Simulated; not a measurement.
BCl$_{3}$: single run

input.yaml:

```yaml
crystal:
  lattice:
    - [0.0, 6.669886, 0.0]
    - [5.812677, -3.334943, 0.0]
    - [-1.810774, 3.334943, -5.571286]
  atoms:
    - { symbol: Cl, position: [0.7369, 0.0, 0.0] }
    - { symbol: Cl, position: [0.2631, 0.0, 0.0] }
    - { symbol: Cl, position: [0.30765, 0.1744, 0.5591] }
    - { symbol: Cl, position: [0.69235, 0.8256, 0.4409] }
    - { symbol: Cl, position: [0.17873, 0.55276, 0.1953] }
    - { symbol: Cl, position: [0.82127, 0.44724, 0.8047] }
    - { symbol: B, position: [0.34131, 0.91264, 0.23002] }
    - { symbol: B, position: [0.65869, 0.08736, 0.76998] }
  symmetry: { tolerance: 0.0003 }
kpoints:
  mp_grid: { grid: [4, 4, 4], shift: [0, 0, 0] }
magnetization:
  spin_polarized: false
scf:
  occupations: { method: fermi_dirac }
  max_iter: 5
hamiltonian:
  pseudopotentials: { kind: paw }
  xc: pbe
basis:
  ecutwfc: 420
output:
  forces: true
  stress: true
  eigenvalues: true
```

The command:

```bash
dft run input.yaml --threads 1 --pin off --max-ram 2560MiB --backend cpu --events-out ev --progress --plain --runs-dir out
```

Origin of the cell: a known structure type with other elements, at an estimated volume, so it need not be a known compound.

The smearing width isn't typed, so it takes its default of 0.1 eV.

Output (shortened):

```
Pseudopotentials: kind: paw
Pseudopotential: Cl, paw, valence charge 7, recommended cutoff 420 eV (normal), Cl.paw
Pseudopotential: B, paw, valence charge 3, recommended cutoff 420 eV (normal), B.paw
Functional definition: PBE
  exchange = pbe_x(kappa = kappa, mu = beta*pi^2/3)
  correlation = pbe_c(beta = beta)
Crystal: 8 atoms, lattice volume = 215.998 Å³
Basis set: ecut = 420 eV, 4239 PW (Γ), exchange–correlation on 90×90×96 points (8 copies of the dense FFT grid, shifted against one another)
Bands: 32, of which v1, the nominal top of the filled ones, is band 24 counted from 1 (23 counted from 0)
Symmetry: 4 space group operations
Space group: C2/m (ITA 12), of the structure as read, at distance tolerance 1.8e-3 Å
k-points: 24 of 64
[… 4 lines left out …]
Initial density: superposition of atomic densities (neutral atoms: chi_scale 0, normalization atom), corrected by the library's trained network
Functional: x = pbe(κ = 0.804, μ = 0.219515), c = pbe(β = 0.066725)
SCF iter   1: F=—  HF=-6792.078855 eV  Δρ=1.14e-3  dr2=2.30e-3
SCF iter   2: F=—  HF=-6792.074735 eV  Δρ=6.46e-4  dr2=6.44e-4
SCF iter   3: F=—  HF=-6792.074838 eV  Δρ=2.66e-4  dr2=1.29e-4
SCF iter   4: F=—  HF=-6792.074929 eV  Δρ=8.88e-5  dr2=2.80e-5
SCF iter   5: F=—  HF=-6792.074938 eV  Δρ=3.32e-5  dr2=3.28e-6
Error: did not converge after 5 iterations: dr2 = 3.28e-6 (threshold 1.00e-7), under the density mixer `msr1`, which `scf.mixing.algorithm: auto` chose by the deck's other keys (type `scf.mixing.algorithm: msr1` to keep it); […]
```

Question: What went wrong?

Answer: It holds too few SCF iterations: `scf.max_iter` typed as 5. No converged result was reached.

Time: 11 s of wall time on 1 CPU thread(s) of a shared host, from the program's own first density.
